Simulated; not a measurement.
Computed with DFT PBE, scalar-relativistic, plane waves, PAW. Settings: cutoff 420 eV, Γ-centred meshes spaced at most about 0.3 Å⁻¹, and about 0.25 Å⁻¹ or finer for metals (2π included), Gaussian smearing. No spin polarisation.

All energies are static (0 K, no zero-point motion).

Two relaxed structures of NaWSe3:

A.

```xyz
5
Lattice="4.7481 0.0000 0.0000 0.0000 4.7481 0.0000 0.0000 0.0000 6.1982" Properties=species:S:1:pos:R:3 pbc="T T T"
Na    2.3740    2.3740    2.1463
W     0.0000    0.0000    5.0735
Se    0.0000    2.3740    4.2761
Se    2.3740    0.0000    4.2761
Se    0.0000    0.0000    1.1878
```

B.

```xyz
5
Lattice="2.6098 -4.1195 0.0000 2.6098 4.1195 0.0000 0.0000 0.0000 4.9501" Properties=species:S:1:pos:R:3 pbc="T T T"
Na    2.6098    0.0000    2.4750
W     0.0000    0.0000    0.0000
Se    2.6098   -1.4499    0.0000
Se    2.6098    1.4499    0.0000
Se    0.0000    0.0000    2.4750
```

Task: Which form is favoured at zero pressure, and by what margin per atom?

Result: A is lower, by 137 meV/atom. A has space group P4mm (No. 99), 27.9 Å³/atom and no gap on its mesh; B has space group Cmmm (No. 65), 21.3 Å³/atom and no gap. Counting Se atoms around Na and W (those within 1.25 times the shortest such distance or 1.15 times the sum of covalent radii; a plus sign parts nearer from farther groups), A has Na 4+4, W 5 and B has Na 2+4, W 4+4. The lower one is the more open, so pressure narrows the difference. In A, around Na lie 4 Se at 3.19 Å and 4 Se at 3.49 Å; around W lie 1 Se at 2.31 Å and 4 Se at 2.50 Å; Se on a site of symmetry 2mm has 2 W at 2.50 Å and 2 Na at 3.19 Å; 1 more site not described. In B, around Na lie 2 Se at 2.61 Å, 4 Se at 2.87 Å and 4 W at 3.60 Å; W is surrounded by 2 Se at 2.48 Å, 2 Se at 2.67 Å, 4 Se at 2.99 Å and 4 Na at 3.60 Å; Se on a site of symmetry m2m has 1 W at 2.67 Å, 2 Na at 2.87 Å, 3 Se at 2.88–2.90 Å and 2 W at 2.99 Å; 1 more site not described. Both come from invented guesses.

Spin–orbit coupling, which can matter for W, is left out. In P4mm, Cmmm an odd number of electrons in the primitive cell allows no gap without spin; a larger cell or a magnetic state could open one. A magnetic state wasn't ruled out in cells without spin, among them P4mm, Cmmm. Cells relaxed within their symmetry can be saddle points.
